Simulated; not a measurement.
The calculation used DFT PBE, scalar-relativistic, plane waves, PAW. Settings: cutoff 420 eV, Γ-centred meshes spaced at most about 0.3 Å⁻¹, and about 0.25 Å⁻¹ or finer for metals (2π included), Gaussian smearing. No spin polarisation.

These are static total energies at zero pressure.

Compare these two cells of TiBMoC2, each relaxed at this level.

1. Space group P6mm (No. 183), hexagonal, a = 2.611 Å, c = 10.139 Å. Ti has 6 C at 2.45 Å, 1 Mo at 2.59 Å and 6 Ti at 2.61 Å; B has 1 Mo at 2.18 Å and 6 B at 2.61 Å; around Mo lie 1 B at 2.18 Å, 1 Ti at 2.59 Å and 6 Mo at 2.61 Å; C is surrounded by 3 C at 1.51 Å and 3 Ti at 2.45 Å.

2. Space group Pmm2 (No. 25), orthorhombic, a = 2.937 Å, b = 4.821 Å, c = 5.998 Å. Around Ti lie 4 C at 2.18 Å, 2 B at 2.19 Å, 1 Mo at 2.74 Å, 2 Ti at 2.94 Å and 1 Mo at 3.25 Å; B is surrounded by 2 Ti at 2.19 Å and 2 Mo at 2.19 Å; Mo is surrounded by 4 C at 2.12 Å, 2 B at 2.19 Å, 1 Ti at 2.74 Å, 2 Mo at 2.94 Å and 1 Ti at 3.25 Å; C has 1 C at 1.51 Å, 2 Mo at 2.12 Å and 2 Ti at 2.18 Å.

Problem. Which form is favoured at zero pressure, and by what margin per atom?

Solution. Cell 2 is lower, by 109 meV/atom. Cell 1 has space group P6mm (No. 183), 12.0 Å³/atom and no gap on its mesh; cell 2 has space group Pmm2 (No. 25), 17.0 Å³/atom and no gap. The shortest distance is 1.51 Å (C–C) in cell 1 and 1.51 Å (C–C) in cell 2. Cell 1 holds C–C nets (shortest 1.51 Å); cell 2 holds C–C pairs (shortest 1.51 Å). Even the lower one lies +0.85 eV/atom against the reference forms of the elements (uncorrected), so neither is stable at this level. Both come from invented guesses. The lowest form computed isn't among them: it has space group P3m1 (No. 156), 10.3 Å³/atom and lies 0.72 eV/atom below the best shown.

No dispersion correction is applied, so the spacing and binding between layers, chains or molecules are poorly described (P6mm, Pmm2), and this can change margins and order among such cells. Cells relaxed within their symmetry can be saddle points. Some candidate types were left out of the draw beforehand, so a known form may be missing.
